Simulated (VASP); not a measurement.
## VASP 6.6.1 run: GeSe

INCAR

```
LCHARG = .FALSE.
ISIF = 2
PREC = Accurate
EDIFF = 1E-7
NBANDS = 17
ENCUT = 520
SIGMA = 0.02
LREAL = Auto
IBRION = -1
ISMEAR = -1
LWAVE = .FALSE.
NELM = 99
GGA = PE
LASPH = .TRUE.
NSW = 0
```

KPOINTS

```
KPOINTS created by Atomic Simulation Environment
0
Gamma
8 8 8
0 0 0
```

POSCAR

```
Ge Se
 1.0000000000000000
     0.0000000000000000    2.8108905653999998    2.8671083767000001
     2.8108905653999998    0.0000000000000000    2.8671083767000001
     2.8108905653999998    2.8108905653999998    0.0000000000000000
 Ge  Se
   1   1
Cartesian
  0.0000000000000000  0.0000000000000000  0.0000000000000000
  2.8108905653999998  2.8108905653999998  2.8671083767000001
```

The recommended PBE PAW datasets give the neutral cell 20 valence electrons.

Command

```
mpirun -np 1 vasp_std
```

OSZICAR

```
N       E                     dE             d eps       ncg     rms          rms(c)
DAV:   1     0.119003979305E+03    0.11900E+03   -0.10152E+04  2154   0.245E+03
DAV:   2     0.589086048802E+01   -0.11311E+03   -0.10895E+03  2254   0.454E+02
DAV:   3    -0.817574973147E+01   -0.14067E+02   -0.13952E+02  2326   0.101E+02
DAV:   4    -0.853709276559E+01   -0.36134E+00   -0.36092E+00  2415   0.162E+01
DAV:   5    -0.854168234597E+01   -0.45896E-02   -0.45892E-02  2554   0.219E+00    0.299E+00
DAV:   6    -0.843895694313E+01    0.10273E+00   -0.27177E-01  2904   0.330E+00    0.182E+00
DAV:   7    -0.844055044662E+01   -0.15935E-02   -0.47209E-02  2289   0.105E+00    0.888E-01
DAV:   8    -0.844254774936E+01   -0.19973E-02   -0.60610E-03  2609   0.896E-01    0.106E-01
DAV:   9    -0.844242887359E+01    0.11888E-03   -0.91819E-04  2853   0.362E-01    0.390E-02
DAV:  10    -0.844246880650E+01   -0.39933E-04   -0.10410E-04  2409   0.732E-02    0.129E-02
DAV:  11    -0.844247038223E+01   -0.15757E-05   -0.21738E-05  2860   0.639E-02    0.238E-03
DAV:  12    -0.844247053624E+01   -0.15401E-06   -0.16854E-06  2618   0.145E-02    0.171E-03
DAV:  13    -0.844247032926E+01    0.20699E-06   -0.11287E-07  2009   0.500E-03    0.604E-04
DAV:  14    -0.844247026317E+01    0.66088E-07   -0.33904E-08  1263   0.120E-03
   1 F= -.84424703E+01 E0= -.84423614E+01  d E =-.217773E-03
```

From OUTCAR

```
k-points           NKPTS =     59   k-points in BZ     NKDIM =     59   number of bands    NBANDS=     17

   NELECT =      20.0000    total number of electrons

   dimension x,y,z NGX =    30 NGY =   30 NGZ =   30
   dimension x,y,z NGXF=    60 NGYF=   60 NGZF=   60

  energy-cutoff  :      520.00
  volume of cell :       45.31
      direct lattice vectors                 reciprocal lattice vectors
     0.000000000  2.810890565  2.867108377    -0.177879568  0.177879568  0.174391734
     2.810890565  0.000000000  2.867108377     0.177879568 -0.177879568  0.174391734
     2.810890565  2.810890565  0.000000000     0.177879568  0.177879568 -0.174391734

 k-points in reciprocal lattice and weights: KPOINTS created by Atomic Simulation Env
   0.00000000  0.00000000  0.00000000       0.002
   0.12500000  0.00000000  0.00000000       0.016
   0.25000000  0.00000000  0.00000000       0.016
   0.37500000  0.00000000  0.00000000       0.016
   0.50000000  0.00000000  0.00000000       0.008
   0.12500000  0.12500000  0.00000000       0.004
   0.25000000  0.12500000  0.00000000       0.016
   0.37500000  0.12500000  0.00000000       0.016
   ...

 E-fermi :   5.0718

 k-point     1 :       0.0000    0.0000    0.0000
  band No.  band energies     occupation
      1     -20.1568      2.00000
      2     -20.1525      2.00000
      3     -20.1525      2.00000
      4     -20.1491      2.00000
      5     -20.1468      2.00000
      6      -9.7364      2.00000
      7      -0.5787      2.00000
      8       2.6658      2.00000
      9       2.6658      2.00000
     10       2.9014      2.00000
     11       8.6636      0.00000
     12       9.1889      0.00000
     13       9.1889      0.00000
     14      10.9222      0.00000
     15      11.0997      0.00000
     16      11.0997      0.00000
     17      13.1545      0.00000

 k-point     2 :       0.1250    0.0000    0.0000
  band No.  band energies     occupation
      1     -20.1569      2.00000
      2     -20.1523      2.00000
      3     -20.1521      2.00000
      4     -20.1493      2.00000
      5     -20.1463      2.00000
      6      -9.5874      2.00000
      7      -1.2680      2.00000
      8       2.6889      2.00000
      9       2.8068      2.00000
     10       3.2003      2.00000
     11       7.9491      0.00000
     12       8.3919      0.00000
     13       8.4248      0.00000
     14      11.0392      0.00000
     15      11.4085      0.00000
     16      11.4942      0.00000
     17      14.2458      0.00000

 k-point     3 :       0.2500    0.0000    0.0000
  band No.  band energies     occupation
      1     -20.1575      2.00000
      2     -20.1519      2.00000
      3     -20.1517      2.00000
      4     -20.1490      2.00000
      5     -20.1451      2.00000
      6      -9.1714      2.00000
      7      -2.6072      2.00000
      8       2.7748      2.00000
      9       2.8434      2.00000
     10       3.8740      2.00000
     11       6.7653      0.00000
     12       7.1009      0.00000
     13       7.1454      0.00000
     14      11.5521      0.00000
     15      12.5639      0.00000
     16      12.5966      0.00000
     17      16.5274      0.00000

 ...

  Total        0.3128587      0.3128587     -0.4765001      0.0000000      0.0000000      0.0000000
  in kB       11.0636094     11.0636094    -16.8504534      0.0000000      0.0000000      0.0000000
  external PRESSURE =       1.7589218 kB  Pullay stress =       0.0000000 kB

 POSITION                                       TOTAL-FORCE (eV/Angst)
 -----------------------------------------------------------------------------------
      0.00000      0.00000      0.00000         0.000000      0.000000     -0.000000
      2.81089      2.81089      2.86711        -0.000000     -0.000000      0.000000
 -----------------------------------------------------------------------------------
    total drift:                               -0.000000      0.000000      0.000000

  FREE ENERGIE OF THE ION-ELECTRON SYSTEM (eV)
  ---------------------------------------------------
  free  energy   TOTEN  =        -8.4424702632 eV

  energy  without entropy=       -8.4422524900  energy(sigma->0) =       -8.44236138
```

It converged. Results: gap between bands v and c on the k mesh 0.08 eV; least direct gap on the k mesh 0.08 eV; pressure 0.2 GPa. Band v is the last that the valence electrons fill when counted band by band, and c is the next.

On sound settings PBE gives a gap of 0.08 eV on its mesh and a pressure of 0.2 GPa for the intended cell.

The run took about 72 s on one core of a shared host (Intel Xeon Platinum 8488C) and held 0.17 GiB at most.
